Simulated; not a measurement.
All numbers below come from DFT PBE, scalar-relativistic, plane waves, PAW. All cells share a 420 eV cutoff and Γ-centred k meshes spaced about 0.3 Å⁻¹ or finer (0.25 for metals, 2π included). No spin polarisation.

These are static total energies at zero pressure.

Two forms of NaTe were relaxed alike.

A.

```
Na Te
1.0
     3.52955    0.00000    0.00000
     0.00000    3.52955    0.00000
     0.00000    0.00000    4.51614
Na Te
1 1
Direct
  0.50000 0.50000 0.00000
  0.00000 0.00000 0.50000
```

B.

```
Na Te
1.0
     4.88591    0.00000    0.00000
    -2.44295    4.23132    0.00000
     0.00000    0.00000    3.18114
Na Te
1 1
Direct
  0.33333 0.66667 0.00000
  0.66667 0.33333 0.50000
```

Question: Which would you expect to be lower, and how large is the difference?

Answer: B is lower, by 25 meV/atom. A has the CuAu (L1_0) type, space group P4/mmm (No. 123), 28.1 Å³/atom and no gap on its mesh; B has space group P-6m2 (No. 187), 32.9 Å³/atom and no gap. Counting Te atoms around Na (those within 1.25 times the shortest such distance or 1.15 times the sum of covalent radii, 1.27 where that leaves under three), A has Na 8 and B has Na 6. The lower one is the more open, so pressure narrows the difference. In A, Na has 8 Te at 3.37 Å and 4 Na at 3.53 Å; around Te lie 8 Na at 3.37 Å and 4 Te at 3.53 Å. In B, Na has 2 Na at 3.18 Å and 6 Te at 3.24 Å; Te has 2 Te at 3.18 Å and 6 Na at 3.24 Å. Both come from trial cells of a structure search, whose lowest cell (anti-nickel arsenide type, P6_3/mmc, 33.1 Å³/atom) lies 62 meV/atom below the lower of the two.

The k mesh leaves some 4 meV/atom of noise in the energy of each metallic cell. Spin–orbit coupling, which can matter for Te, is left out. In P4/mmm, P-6m2 an odd number of electrons in the primitive cell allows no gap without spin; a larger cell or a magnetic state could open one. Cells relaxed within their symmetry can be saddle points. Some structure types and database cells were kept out of the candidates from the start, so a known form may be missing.

Run times: 3 of the runs behind this (PBE cell relaxation; inputs of 2 to 12 atoms) took 68 s to 8.5 min of wall time each, on one thread of Arm Neoverse V2. Launch command: `dft run input.yaml --threads 1 --pin off --max-ram 2560MiB --backend cpu --events-out ev --progress --plain --runs-dir out`. The hosts were shared, so the times are rough. The program was a development build.
